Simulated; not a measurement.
Equation of state of niobium, simple cubic

The calculation used an electronic-structure code, DFT, PBEsol, plane waves (420 eV) with PAW, scalar-relativistic. The PAW files were generated under PBE, with cores re-solved for the functional.

The cell is scaled uniformly from the relaxed one, with fractional coordinates and shape fixed. Energies are extrapolated to zero smearing, pressures are those at the given smearing. Magnetic state: spin not included.

```csv
V (Å³/atom),E − E₀ (meV/atom),P (GPa)
17.056,145.2,22.90
17.831,57.9,13.51
18.606,12.0,5.84
19.382,0.1,-0.44
20.157,16.1,-5.57
20.932,54.8,-9.77
21.707,112.0,-13.20
```

(1) Fit a third-order Birch-Murnaghan equation.

Answers

(1) V₀ = 19.30 Å³/atom, B₀ = 145 GPa, B₀′ = 4.0.

Time and hardware: 7 timed runs behind this (PBEsol equation of state) took 0.38 to 0.5 s of wall time each (median 0.41 s), on 2 threads of Intel Xeon 6975P-C (Granite Rapids). Shared hosts; development build.
